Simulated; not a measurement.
Method: DFT PBE, scalar-relativistic, plane waves, PAW, and for the lanthanide a 4f-in-core norm-conserving potential. All cells share a 690 eV cutoff and Γ-centred k meshes spaced at most about 0.3 Å⁻¹ (about 0.25 or finer for metals, 2π included). No spin polarisation in the final relaxations.

These are static total energies at zero pressure.

Two relaxed structures of Tb₂N:

A.

```
Tb N
1.0
     3.67060    0.00000    0.00000
     0.00000    3.67060    0.00000
     0.00000    0.00000   11.41840
Tb N
4 2
Cartesian
  0.0000 1.8353 1.2800
  0.0000 1.8353 6.9892
  1.8353 0.0000 4.4292
  1.8353 0.0000 10.1384
  0.0000 0.0000 0.0000
  1.8353 1.8353 5.7092
```

B.

```
Tb N
1.0
     3.50430    0.00000    0.00000
    -1.75215    3.03481    0.00000
     0.00000    0.00000    6.04986
Tb N
2 1
Direct
  0.66667 0.33333 0.77939
  0.33333 0.66667 0.22061
  0.00000 0.00000 0.00000
```

Question: Which is lower in energy, and by how much?

Answer: B is lower, by 124 meV/atom. A has space group P4_2/nmc (No. 137), 25.6 Å³/atom and no gap on its mesh; B has the anti-cadmium iodide type, space group P-3m1 (No. 164), 21.4 Å³/atom and no gap. Counting N atoms around Tb (those within 1.25 times the shortest such distance or 1.15 times the sum of covalent radii, 1.27 where that leaves under three), A has Tb 2 and B has Tb 3. The denser one is the lower, and pressure would at first widen the difference. In A, Tb has 2 N at 2.24 Å, 8 Tb at 3.65–3.67 Å and 4 Tb at 4.08 Å; N has 4 Tb at 2.24 Å. In B, Tb is surrounded by 3 N at 2.42 Å, 9 Tb at 3.35–3.50 Å and 3 Tb at 3.94 Å; around N lie 6 Tb at 2.42 Å. Both come from invented guesses.

In P-3m1 an odd number of valence electrons (the lanthanide is held trivalent, its 4f shell in the core) allows no gap without spin; another valence of the lanthanide, a larger cell or a magnetic state could open one. A magnetic state wasn't ruled out in cells without spin, among them P-3m1. Cells relaxed within their symmetry can be saddle points.

The lanthanide is trivalent by construction, without f bands, f moments or other valences.

Time and hardware: of two of the runs behind this (PBE cell relaxation; inputs of 3 to 6 atoms), the shorter took 2.4 min of wall time and the longer 6.6 min, on one thread of Intel Xeon at 2.5 GHz (Skylake/Cascade Lake). Launch command: `dft run input.yaml --threads 1 --pin off --max-ram 2560MiB --backend cpu --events-out ev --progress --plain --runs-dir out`. The hosts were shared, and the program was a development build.
